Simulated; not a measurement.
The calculation used an electronic-structure code, DFT PBE, scalar-relativistic, plane waves, PAW. Cutoff 420 eV, Γ-centred meshes of about 0.25 Å⁻¹ or finer for metals and 0.3 Å⁻¹ for insulators (2π included), Gaussian smearing. No spin polarisation.

All energies are static (0 K, no zero-point motion).

Two relaxed structures of Na₃ScTlP₃:

A.

```
CELL_PARAMETERS angstrom
4.95258 0.00000 0.00000
0.00000 4.95258 0.00000
0.00000 0.00000 7.93920
ATOMIC_POSITIONS crystal
Na 0.50000 0.50000 0.62653
Na 0.50000 0.00000 0.30589
Na 0.00000 0.50000 0.30589
Sc 0.50000 0.50000 0.01310
Tl 0.00000 0.00000 0.64736
P 0.50000 0.00000 0.91396
P 0.00000 0.50000 0.91396
P 0.00000 0.00000 0.01281
```

B.

```
CELL_PARAMETERS angstrom
3.67448 2.12146 3.78335
-3.67448 2.12146 3.78335
0.00000 -4.24292 3.78335
ATOMIC_POSITIONS crystal
Na 0.50000 0.50000 0.00000
Na 0.00000 0.50000 0.50000
Na 0.50000 0.00000 0.50000
Sc 0.00000 0.00000 0.00000
Tl 0.50000 0.50000 0.50000
P 0.00000 0.00000 0.50000
P 0.50000 0.00000 0.00000
P 0.00000 0.50000 0.00000
```

Problem. Which would you expect to be lower, and how large is the difference?

Solution. A is lower, by 48 meV/atom. A has space group P4mm (No. 99), 24.3 Å³/atom and no gap on its mesh; B has space group R-3m (No. 166), 22.1 Å³/atom and no gap. Counting P atoms around Na, Sc and Tl (those within 1.25 times the shortest such distance or 1.15 times the sum of covalent radii; a plus sign parts nearer from farther groups; the shortest distance is added where it is long for a bond; a slash parts the counts of unlike sites), A has Na 1+2/4 from 3.4 Å, Sc 4, Tl 1+4 and B has Na 4, Sc 6, Tl 6+6 from 3.7 Å. The lower one is the more open, so pressure narrows the difference. Both come from trial cells of a structure search, whose lowest cell (Cm, 30.5 Å³/atom) lies 176 meV/atom below the lower of the two.

Spin–orbit coupling, which can matter for Tl, is left out. Trial moments fell under 0.15 μB along the way in P4mm and R-3m; another start might hold them. Cells relaxed within their symmetry can be saddle points. Some structure types and database cells were kept out of the candidates from the start, so a known form may be missing.

Wall times with 8 atoms in the input, where recorded: PBE single point (2 runs), 4.1 to 8.8 s each; PBE cell relaxation (3 runs), 23 s to 3.2 min each. They ran on one thread of AMD EPYC 9R45 (Zen 5). Launch command: `dft run input.yaml --threads 1 --pin off --max-ram 2560MiB --backend cpu --events-out ev --progress --plain --runs-dir out`. This isn't a like-for-like benchmark. The hosts were shared, so the times are rough. The program was a development build.
